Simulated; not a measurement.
Computed with DFT PBE+D3(BJ), scalar-relativistic, plane waves, PAW. Plane waves to 420 eV, a 12×12×4 mesh through Γ for the 6-atom cell and 0.10 eV Gaussian smearing; no spin polarisation.

Energies over the elements count from the elements' standard structures at the same level, with no fitted energy shifts.

Task: Find a candidate trigonal metal made of S, Se and Ta, with a formation energy near −0.94 eV/atom and about 20 Å³ per atom, in a cell of 6 atoms.

Result: TaSeS, space group P-3m1 (No. 164). Ta has 3 S at 2.47 Å and 3 Se at 2.59 Å; around Se lie 3 Ta at 2.59 Å; around S lie 3 Ta at 2.47 Å.

```cif
data_structure
_symmetry_space_group_name_H-M 'P-3m1'
_symmetry_Int_Tables_number 164
_cell_length_a 3.3862
_cell_length_b 3.3862
_cell_length_c 11.9587
_cell_angle_alpha 90.000
_cell_angle_beta 90.000
_cell_angle_gamma 120.000
_cell_volume 118.75
loop_
_atom_site_label
_atom_site_type_symbol
_atom_site_symmetry_multiplicity
_atom_site_Wyckoff_symbol
_atom_site_fract_x
_atom_site_fract_y
_atom_site_fract_z
_atom_site_occupancy
Ta1 Ta 2 c 0.00000 0.00000 0.73746 1
Se1 Se 2 d 0.66667 0.33333 0.87996 1
S1 S 2 d 0.33333 0.66667 0.61169 1
```

* Volume per atom: 19.8 Å³
* Density: 8.2 g/cm³
* Formation energy: −0.94 eV/atom
* Gap on the 12×12×4 mesh of the 6-atom cell: 0 eV (a metal)

The cell was found from a structure generator's guess, not taken from experiment. Other answers may fit too; this one was computed.

Spin–orbit coupling, which can matter for Ta, is left out. A structure relaxed within its symmetry needn't be a true minimum.

Wall-clock times with 6 atoms in the input, where recorded: PBE+D3(BJ) single point (3 runs), 2.2 to 9.2 s each; PBE+D3(BJ) cell relaxation (2 runs), 18 to 81 s each. They ran on one thread of Intel Xeon 6975P-C (Granite Rapids). Launch command: `dft run input.yaml --threads 1 --pin off --max-ram 2560MiB --backend cpu --events-out ev --progress --plain --runs-dir out`. The times give a sense of scale, and aren't a controlled comparison. The hosts were shared with other jobs. The program was a development build.
